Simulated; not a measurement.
Input and command of a plane-wave DFT calculation:

```yaml
crystal:
  lattice:
    - [7.5189693285, 0.0, 0.0]
    - [-3.7594846642, 6.5116184487, 0.0]
    - [0.0, 0.0, 6.7358538444]
  atoms:
    - { symbol: Ca, position: [0.4023280684, 0.2726606039, 0.2582669905] }
    - { symbol: Ca, position: [0.7273393961, 0.1296674645, 0.9249336572] }
    - { symbol: Ca, position: [0.8703325355, 0.5976719316, 0.5916003239] }
    - { symbol: Ca, position: [0.2726606039, 0.4023280684, 0.7417330095] }
    - { symbol: Ca, position: [0.1296674645, 0.7273393961, 0.0750663428] }
    - { symbol: Ca, position: [0.5976719316, 0.8703325355, 0.4083996761] }
    - { symbol: Bi, position: [0.3211765697, 0.0, 0.6666666667] }
    - { symbol: Bi, position: [0.0, 0.3211765697, 0.3333333333] }
    - { symbol: Bi, position: [0.6788234303, 0.6788234303, 0.0] }
basis:
  ecutwfc: 420
kpoints:
  mp_grid: { grid: [3, 3, 4] }
hamiltonian:
  xc: pbe
scf:
  occupations: { method: gaussian, width: 0.1 }
  lower_state_search: "off"
output:
  forces: true
  stress: true
  eigenvalues: true
relax:
  adjacent_minimum: "off"
  f_tol: 0.04
  max_steps: 70
  cell: { stress_tol: 0.4 }
```

```bash
dft run input.yaml --threads 1 --pin off --max-ram 2560MiB --backend cpu --events-out ev --progress --plain --runs-dir out
```

Processor: Intel(R) Xeon(R) 6975P-C (Granite Rapids), 1 thread, on a host shared with other jobs.

Problem. Estimate time, memory and problem size.

Solution. About 35 s on 1 thread of Intel(R) Xeon(R) 6975P-C (Granite Rapids), on a shared host, peak memory 0.61 GiB. It solves 63 bands at 10 k points (the mesh reduced by the symmetry that the task leaves, which can be less than the crystal's) with about 6443 plane waves (on the last cell), in 19 SCF iterations over 3 ionic steps.
